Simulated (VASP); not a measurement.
# Input and output of a VASP PBE single-point calculation on MgTe (strained zincblende)

INCAR

```
ENCUT = 520
SIGMA = 0.02
NELM = 120
ISMEAR = -1
EDIFF = 1E-7
IBRION = -1
GGA = PE
LREAL = .FALSE.
NBANDS = 11
LWAVE = .FALSE.
NSW = 0
LCHARG = .FALSE.
PREC = Accurate
LASPH = .TRUE.
ISIF = 2
```

KPOINTS

```
KPOINTS created by Atomic Simulation Environment
0
Gamma
8 8 8
0 0 0
```

KPOINTS_OPT

```
special points
6
Reciprocal
0.0000000000 0.0000000000 0.0000000000 1
-0.5000000000 -0.5000000000 0.0000000000 1
-0.3750000000 -0.3750000000 0.2500000000 1
-0.3750000000 0.0000000000 0.3750000000 1
0.0000000000 0.0000000000 0.5000000000 1
-0.5000000000 -0.2500000000 0.2500000000 1
```

POSCAR

```
Mg Te
 1.0000000000000000
     0.1544210681000000    3.2582081515999999    3.2582081515999999
     3.2582081515999999    0.1544210681000000    3.2582081515999999
     3.2582081515999999    3.2582081515999999    0.1544210681000000
 Mg  Te
   1   1
Cartesian
  0.0301678511420541  0.0301678511420541  0.0301678511420541
  1.6375414916829465  1.6375414916829465  1.6375414916829463
```

VASP ran with the recommended PBE PAW datasets (8 valence electrons in the cell).

Command

```
mpirun -np 1 vasp_std
```

OSZICAR

```
N       E                     dE             d eps       ncg     rms          rms(c)
DAV:   1     0.225859929833E+02    0.22586E+02   -0.30212E+03  1430   0.550E+02
DAV:   2    -0.500893498932E+01   -0.27595E+02   -0.26515E+02  1682   0.815E+01
DAV:   3    -0.651315065605E+01   -0.15042E+01   -0.15021E+01  1795   0.212E+01
DAV:   4    -0.653451743237E+01   -0.21367E-01   -0.21365E-01  1786   0.298E+00
DAV:   5    -0.653496912734E+01   -0.45169E-03   -0.45169E-03  1737   0.398E-01    0.296E+00
DAV:   6    -0.636507356549E+01    0.16990E+00   -0.28968E-01  1508   0.187E+00    0.195E+00
DAV:   7    -0.633860571716E+01    0.26468E-01   -0.20008E-01  1600   0.166E+00    0.974E-01
DAV:   8    -0.634171690474E+01   -0.31112E-02   -0.11587E-02  1541   0.510E-01    0.197E-01
DAV:   9    -0.634161063801E+01    0.10627E-03   -0.48037E-04  1693   0.113E-01    0.938E-02
DAV:  10    -0.634173354749E+01   -0.12291E-03   -0.14047E-04  1565   0.574E-02    0.294E-02
DAV:  11    -0.634174765392E+01   -0.14106E-04   -0.35398E-05  1658   0.239E-02    0.799E-03
DAV:  12    -0.634174955723E+01   -0.19033E-05   -0.37515E-06  1667   0.987E-03    0.588E-03
DAV:  13    -0.634174966546E+01   -0.10823E-06   -0.21379E-07  1725   0.241E-03    0.963E-04
DAV:  14    -0.634174967158E+01   -0.61224E-08   -0.69624E-08  1577   0.115E-03
   1 F= -.63417497E+01 E0= -.63417497E+01  d E =-.751737E-12
       N       E                     dE             ncg
DAV:   1     0.134825331604E+04   -0.13496E+04      132
DAV:   2     0.118611125472E+04   -0.16214E+03      180
DAV:   3     0.117760038015E+04   -0.85109E+01      170
DAV:   4     0.117748304464E+04   -0.11734E+00      172
DAV:   5     0.117748143048E+04   -0.16142E-02      162
DAV:   6     0.117748137851E+04   -0.51969E-04      177
DAV:   7     0.117748137679E+04   -0.17210E-05      157
DAV:   8     0.117748137671E+04   -0.79443E-07      142
```

From OUTCAR

```
k-points           NKPTS =     65   k-points in BZ     NKDIM =     65   number of bands    NBANDS=     11

   NELECT =       8.0000    total number of electrons

   dimension x,y,z NGX =    36 NGY =   36 NGZ =   36
   dimension x,y,z NGXF=    72 NGYF=   72 NGZF=   72

  energy-cutoff  :      520.00
  volume of cell :       64.26
      direct lattice vectors                 reciprocal lattice vectors
     0.154421068  3.258208152  3.258208152    -0.164822626  0.157364422  0.157364422
     3.258208152  0.154421068  3.258208152     0.157364422 -0.164822626  0.157364422
     3.258208152  3.258208152  0.154421068     0.157364422  0.157364422 -0.164822626

 k-points in reciprocal lattice and weights: KPOINTS created by Atomic Simulation Env
   0.00000000  0.00000000  0.00000000       0.002
   0.12500000  0.00000000 -0.00000000       0.012
   0.25000000  0.00000000 -0.00000000       0.012
   0.37500000  0.00000000  0.00000000       0.012
   0.50000000  0.00000000 -0.00000000       0.006
   0.12500000  0.12500000 -0.00000000       0.012
   0.25000000  0.12500000  0.00000000       0.023
   0.37500000  0.12500000 -0.00000000       0.023
   ...

 E-fermi :   2.8775

 k-point     1 :       0.0000    0.0000    0.0000
  band No.  band energies     occupation
      1      -8.1065      2.00000
      2       1.9114      2.00000
      3       2.4280      2.00000
      4       2.4280      2.00000
      5       4.7683      0.00000
      6       7.4079      0.00000
      7       8.0174      0.00000
      8       8.0174      0.00000
      9      10.9275      0.00000
     10      10.9275      0.00000
     11      11.1599      0.00000

 k-point     2 :       0.1250    0.0000   -0.0000
  band No.  band energies     occupation
      1      -8.0191      2.00000
      2       1.5067      2.00000
      3       1.9367      2.00000
      4       2.3321      2.00000
      5       5.3642      0.00000
      6       7.6846      0.00000
      7       7.8984      0.00000
      8       8.1823      0.00000
      9      10.2756      0.00000
     10      10.4910      0.00000
     11      11.6741      0.00000

 k-point     3 :       0.2500    0.0000   -0.0000
  band No.  band energies     occupation
      1      -7.7896      2.00000
      2       0.2509      2.00000
      3       1.7615      2.00000
      4       2.1243      2.00000
      5       5.6859      0.00000
      6       7.8053      0.00000
      7       8.2353      0.00000
      8       8.6384      0.00000
      9      10.0968      0.00000
     10      10.6349      0.00000
     11      11.1418      0.00000

 k-point     4 :       0.3750    0.0000    0.0000
  band No.  band energies     occupation
      1      -7.5261      2.00000
      2      -0.7362      2.00000
      3       1.6376      2.00000
      4       1.9419      2.00000
      5       5.5183      0.00000
      6       7.6642      0.00000
      7       7.9762      0.00000
      8       9.4245      0.00000
      9      10.8001      0.00000
     10      11.6793      0.00000
     11      11.8901      0.00000

 k-point     5 :       0.5000    0.0000   -0.0000
  band No.  band energies     occupation
      1      -7.4037      2.00000
      2      -1.1108      2.00000
      3       1.5918      2.00000
      4       1.8723      2.00000
      5       5.4208      0.00000
      6       7.5428      0.00000
      7       7.8469      0.00000
      8       9.5461      0.00000
      9      11.9324      0.00000
     10      12.4793      0.00000
     11      13.1748      0.00000

 k-point     6 :       0.1250    0.1250   -0.0000
  band No.  band energies     occupation
      1      -7.9956      2.00000
      2       1.3729      2.00000
      3       1.9055      2.00000
      4       2.1964      2.00000
      5       5.6922      0.00000
      6       7.2360      0.00000
      7       8.1523      0.00000
      8       8.4719      0.00000
      9       9.5616      0.00000
     10      11.1304      0.00000
     11      12.0758      0.00000

 k-point     7 :       0.2500    0.1250    0.0000
  band No.  band energies     occupation
      1      -7.8174      2.00000
      2       0.5413      2.00000
      3       1.5890      2.00000
      4       1.9615      2.00000
      5       6.1335      0.00000
      6       7.3776      0.00000
      7       8.3943      0.00000
      8       8.5035      0.00000
      9       9.6815      0.00000
     10      11.0940      0.00000
     11      12.3073      0.00000

 k-point     8 :       0.3750    0.1250   -0.0000
  band No.  band energies     occupation
      1      -7.5618      2.00000
      2      -0.4110      2.00000
      3       1.4172      2.00000
      4       1.6567      2.00000
      5       6.0074      0.00000
      6       7.5822      0.00000
      7       8.3889      0.00000
      8       8.9096      0.00000
      9      10.6261      0.00000
     10      11.6692      0.00000
     11      12.3416      0.00000

 k-point     9 :       0.5000    0.1250   -0.0000
  band No.  band energies     occupation
      1      -7.3792      2.00000
      2      -0.9611      2.00000
      3       1.2971      2.00000
      4       1.5384      2.00000
      5       5.9095      0.00000
      6       7.3599      0.00000
      7       8.1084      0.00000
      8       9.9933      0.00000
      9      11.3935      0.00000
     10      12.2923      0.00000
     11      12.6956      0.00000

 k-point    10 :      -0.3750    0.1250   -0.0000
  band No.  band energies     occupation
      1      -7.4123      2.00000
      2      -0.8594      2.00000
      3       1.2496      2.00000
      4       1.6604      2.00000
      5       5.9842      0.00000
      6       7.4276      0.00000
      7       8.0079      0.00000
      8       9.4798      0.00000
      9      10.9966      0.00000
     10      11.8274      0.00000
     11      13.3631      0.00000

 k-point    11 :      -0.2500    0.1250   -0.0000
  band No.  band energies     occupation
      1      -7.6327      2.00000
      2      -0.1487      2.00000
      3       1.3892      2.00000
      4       1.8761      2.00000
      5       6.1427      0.00000
      6       7.6698      0.00000
      7       8.0626      0.00000
      8       8.4991      0.00000
      9       9.7287      0.00000
     10      11.7543      0.00000
     11      12.6182      0.00000

 k-point    12 :      -0.1250    0.1250    0.0000
  band No.  band energies     occupation
      1      -7.8791      2.00000
      2       0.8417      2.00000
      3       1.6963      2.00000
      4       2.0953      2.00000
      5       5.8847      0.00000
      6       7.5094      0.00000
      7       7.9996      0.00000
      8       8.5172      0.00000
      9       9.5055      0.00000
     10      10.8153      0.00000
     11      12.5768      0.00000

 k-point    13 :       0.2500    0.2500   -0.0000
  band No.  band energies     occupation
      1      -7.7042      2.00000
      2       0.2609      2.00000
      3       1.3409      2.00000
      4       1.7304      2.00000
      5       6.0955      0.00000
      6       6.6551      0.00000
      7       8.8199      0.00000
      8       9.5763      0.00000
      9       9.6884      0.00000
     10      11.7600      0.00000
     11      13.6915      0.00000

 k-point    14 :       0.3750    0.2500    0.0000
  band No.  band energies     occupation
      1      -7.4997      2.00000
      2      -0.3034      2.00000
      3       1.1535      2.00000
      4       1.3171      2.00000
      5       5.7858      0.00000
      6       6.9402      0.00000
      7       8.8814      0.00000
      8       9.7118      0.00000
      9      11.0456      0.00000
     10      12.5334      0.00000
     11      13.6710      0.00000

 k-point    15 :       0.5000    0.2500    0.0000
  band No.  band energies     occupation
      1      -7.3157      2.00000
      2      -0.6859      2.00000
      3       0.7185      2.00000
      4       1.1735      2.00000
      5       5.7222      0.00000
      6       7.8409      0.00000
      7       8.8722      0.00000
      8       9.4526      0.00000
      9      11.5252      0.00000
     10      12.8426      0.00000
     11      13.4708      0.00000

 k-point    16 :      -0.3750    0.2500    0.0000
  band No.  band energies     occupation
      1      -7.2803      2.00000
      2      -0.6972      2.00000
      3       0.3947      2.00000
      4       1.3519      2.00000
      5       5.9744      0.00000
      6       7.9550      0.00000
      7       9.0146      0.00000
      8       9.5480      0.00000
      9      10.7187      0.00000
     10      11.3605      0.00000
     11      13.7603      0.00000

 ...

  Total        1.0556507      1.0556507      1.0556507     -0.3604483     -0.3604483     -0.3604483
  in kB       26.3188337     26.3188337     26.3188337     -8.9864739     -8.9864739     -8.9864739
  external PRESSURE =      26.3188337 kB  Pullay stress =       0.0000000 kB

 POSITION                                       TOTAL-FORCE (eV/Angst)
 -----------------------------------------------------------------------------------
      0.03017      0.03017      0.03017         0.006134      0.006134      0.006134
      1.63754      1.63754      1.63754        -0.006134     -0.006134     -0.006134
 -----------------------------------------------------------------------------------
    total drift:                                0.000124      0.000124      0.000124

  FREE ENERGIE OF THE ION-ELECTRON SYSTEM (eV)
  ---------------------------------------------------
  free  energy   TOTEN  =        -6.3417496716 eV

  energy  without entropy=       -6.3417496716  energy(sigma->0) =       -6.34174967
```

The gap between bands v and c is 2.34 eV, the least direct gap is 2.34 eV and the pressure is 2.6 GPa.

Band v is the last that the valence electrons fill when counted band by band, and c is the next.

The run took about 36 s on one core of a shared host (Intel Xeon Platinum 8488C) and held 0.24 GiB at most.
